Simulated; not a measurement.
# Cr₃B₄, single run

input.yaml:

```yaml
crystal:
  lattice:
    - [3.843193, -0.979887, -0.452682]
    - [-0.345996, 4.205079, 0.377908]
    - [0.072517, -0.36204, 3.634207]
  atoms:
    - { symbol: Cr, position: [0.570038, 0.915325, 0.992543] }
    - { symbol: Cr, position: [0.419288, 0.360036, 0.289109] }
    - { symbol: B, position: [0.187056, 0.576647, 0.660687] }
    - { symbol: B, position: [0.092462, 0.618019, 0.106201] }
    - { symbol: Cr, position: [0.111452, 0.093123, 0.766769] }
    - { symbol: B, position: [0.867831, 0.704124, 0.443686] }
    - { symbol: B, position: [0.891563, 0.275564, 0.343505] }
kpoints:
  mp_grid: { grid: [5, 5, 5], shift: [0.0, 0.0, 0.0] }
magnetization:
  spin_polarized: true
scf:
  occupations: { method: tetrahedron }
  max_iter: 60
hamiltonian:
  pseudopotentials: { kind: paw }
  xc: pbe
  hubbard: { sites: [{ species: Cr, l: d, u_eff: -5.0 }] }
basis:
  ecutwfc: 420
output:
  forces: true
  stress: true
  eigenvalues: true
```

Launch command:

```bash
dft run input.yaml --threads 1 --pin off --max-ram 2560MiB --backend cpu --events-out ev --progress --plain --runs-dir out
```

Origin of the cell: a disordered cell, so it need not be a known compound.

Output (shortened):

```
SCF iter   1: F=—  HF=-10780.129684 eV  Δρ=1.37e-1  dr2=5.76e1  dr2_m=0.00e0  M=0.000 μB ∫|m|=0.000 μB  defer=163
SCF iter   2: F=—  HF=-10771.739261 eV  Δρ=4.97e-2  dr2=7.43e0  dr2_m=0.00e0  M=0.000 μB ∫|m|=0.000 μB  defer=264
SCF iter   3: F=—  HF=-10771.253845 eV  Δρ=6.19e-2  dr2=1.22e1  dr2_m=0.00e0  M=0.000 μB ∫|m|=0.000 μB  defer=235
SCF iter   4: F=—  HF=-10765.238699 eV  Δρ=1.52e-1  dr2=1.47e0  dr2_m=9.75e0  M=7.086 μB ∫|m|=7.086 μB  defer=235
[… 14 lines left out …]
SCF iter  19: F=—  HF=-10770.044304 eV  Δρ=3.16e-5  dr2=2.11e-6  dr2_m=0.00e0  M=0.000 μB ∫|m|=0.000 μB  defer=255
SCF iter  20: F=—  HF=-10770.044304 eV  Δρ=1.65e-5  dr2=6.59e-7  dr2_m=0.00e0  M=0.000 μB ∫|m|=0.000 μB  defer=255
SCF iter  21: F=—  HF=-10770.044302 eV  Δρ=8.75e-6  dr2=2.04e-7  dr2_m=0.00e0  M=0.000 μB ∫|m|=0.000 μB  defer=255
SCF iter  22: F=-10770.044302 eV  HF=-10770.044302 eV  Δρ=2.53e-6  dr2=1.74e-8  dr2_m=0.00e0  M=0.000 μB ∫|m|=0.000 μB
SCF 1 converged in 22 iterations: F = -10770.044302 eV  dr2 = 1.74e-8
this state was not tested for a lower state beside it, because cold or Methfessel-Paxton smearing, or corrected tetrahedra, fill the levels in a way that the test cannot read (fill_not_monotonic; see scf.lower_state_search)
SCF converged after 22 iterations
Magnetization: 0.0000 μB (27.0000 up, 27.0000 down)
Absolute magnetization: 0.0000 μB (∫|ρ↑−ρ↓|)
Spin contamination: 0.0000 ħ² per cell (⟨S²⟩ above its minimum at these occupations)
Per-site moments (μB) at R_I (Å): [(0.0, 0.816537), (0.0, 0.799392), (0.0, 0.698919), (0.0, 0.692417), (0.0, 0.802590), (0.0, 0.692417), (0.0, 0.696429)]
[… 27 lines left out …]
  atom   4  B     -0.885185     0.346320    -1.080024
  atom   5  Cr    -0.505364    -2.350963     2.215733
  atom   6  B     -2.005619     0.489104    -0.601727
  atom   7  B     -0.548703     1.189001     0.628072
  max |Σ_I F_I| component: 6.25e-5 eV/Å
--- Stress (GPa, compression-positive) ---
       61.565695      10.556712       5.645131
       10.556711      24.627915       0.321692
        5.645134       0.321690      36.280923
  P = ⅓ Tr σ = 40.8248 GPa (408.248 kbar)
Occupation matrices written to <dir>
```

Problem. Why shouldn't this run be trusted?

Solution. It holds a negative U: `hamiltonian.hubbard` typed as { sites: [{ species: Cr, l: d, u_eff: -5.0 }] }. The run converged. Its numbers aren't properties of the system.

Time: 71 s on 1 thread of AMD EPYC 7R43 64-Core Processor (Zen 3) (shared host), peak memory 0.57 GiB, from the program's own first density.
